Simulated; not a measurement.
Formation energy of YS (wurtzite structure)

Level of theory: DFT, PBE, scalar-relativistic, no spin polarisation; plane waves to 420 eV with PAW datasets, Γ-centred 10×10×6 mesh, 0.05 eV Gaussian smearing; PAW files: the program's generated set soft_2.

This is a trial structure; measured cells of the compound in the Crystallography Open Database are in space group Fm-3m (rock salt).

Symmetry: P6_3mc, No. 186, hexagonal system. The conventional cell has a = 4.270 Å, b = 4.270 Å, c = 7.280 Å, α = 90.00°, β = 90.00°, γ = 120.00°. Around Y (site symmetry 3m) lie 4 S at 2.65 to 2.66 Å. Around S (site symmetry 3m) lie 4 Y at 2.65 to 2.66 Å. (Shells end 15 % past the nearest neighbour.)

The elements were computed in their standard states with the same datasets, cutoff and functional. Total energies depend on the potentials used, so only differences within one code and one set of settings carry meaning.

Energy of the relaxed cell (4 atoms, smearing extrapolated to zero): -9507.511 eV. Elements, in eV/atom: Y -3848.670, S -902.059.

Question: What is the formation energy?

Answer: [-9507.511 − (2 × -3848.670 + 2 × -902.059)] / 4 = -1.51 eV/atom, or -146 kJ per mole of atoms.

The value is for 0 K, without zero-point energy. Uncorrected semilocal values for oxides, chalcogenides and halides often miss by tenths of an eV an atom. A negative value shows stability against the elements alone, not against other compounds or structures.

A formal count (Y³⁺, S²⁻) leaves 1 electron a formula unit beyond the anions' closed shells. It goes into the bands above the anion p states, which fits the metal found.

Cost: the PBE single point behind this (4 atoms in its input) took 51 s of wall time on 2 threads of Arm Neoverse V2, with a peak memory of 0.56 GiB. Launch command: `dft run input.yaml --threads 2 --pin off --max-ram 2662MiB --backend cpu --events-out ev --progress --plain --runs-dir out`. The host was shared with other jobs. The program was a development build.
